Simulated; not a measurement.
## Equation of state of scandium, hcp

Theory: DFT, BLYP, plane waves (420 eV) with PAW, scalar-relativistic. (PAW data from PBE, frozen cores regenerated.)

The cell is scaled uniformly from the relaxed one, with fractional coordinates and shape fixed. Energies are extrapolated to zero smearing, pressures are those at the given smearing. Magnetic state: non-magnetic.

```tsv
V (Å³/atom)	E − E₀ (meV/atom)	P (GPa)
21.971	70.7	8.36
22.970	29.4	5.08
23.969	6.9	2.34
24.968	0.0	0.06
25.966	6.2	-1.85
26.965	23.2	-3.44
27.964	49.3	-4.77
```

**Question.** Fit a third-order Birch-Murnaghan equation.

**Answer.** V₀ = 24.96 Å³/atom, B₀ = 52 GPa, B₀′ = 3.5.

Cost: 7 timed runs behind this (BLYP equation of state; inputs of 2 atoms) took 5.5 to 8.5 s of wall time each (median 6.4 s), on 4 threads (processor not recorded). The program was a development build.
